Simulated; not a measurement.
This run works on a generated trial structure, not on a known crystal.

Input and command of a plane-wave DFT calculation:

```yaml
crystal:
  lattice:
    - [4.0360723117, 0.0, 0.0]
    - [0.0, 4.0360723117, 0.0]
    - [0.0, 0.0, 5.7077899454]
  atoms:
    - { symbol: Sm, position: [0.0, 0.5, 0.1921506034] }
    - { symbol: Sm, position: [0.5, 0.0, 0.8078493966] }
    - { symbol: O, position: [0.5, 0.5, 0.0] }
    - { symbol: O, position: [0.0, 0.0, 0.0] }
basis:
  ecutwfc: 690
kpoints:
  mp_grid: { grid: [10, 10, 6] }
hamiltonian:
  xc: pbe
  pseudopotentials:
    kind: paw
    paw: { Sm: "pseudopotentials/pbe/nc/lanthanide_3plus/Sm.nc.paw" }
scf:
  occupations: { method: gaussian, width: 0.1 }
  n_extra_bands: 10
output:
  forces: true
  stress: true
  eigenvalues: true
  populations: true
  dos: { projected: true, de: 0.02, nscf_kmesh: { grid: [12, 12, 8] } }
  bader: false
  write_density: true
  write_potential: true
  elf: true
  volumetric_format: npy
```

```bash
dft run input.yaml --threads 1 --pin off --max-ram 2816MiB --backend cpu --events-out ev --progress --plain --runs-dir out
```

Processor: Intel(R) Xeon(R) Platinum 8259CL CPU @ 2.50GHz (Skylake/Cascade Lake), 1 thread, on a host shared with other jobs.

Problem. Estimate time, memory and problem size.

Solution. About 72 s, peak memory 0.75 GiB. It solves 27 bands at 84 k points (after reduction by symmetry) with about 3841 plane waves, in 9 SCF iterations.

With its 4f electrons in the core of a norm-conserving potential, the lanthanide is trivalent by construction, without f bands, f moments or other valences.
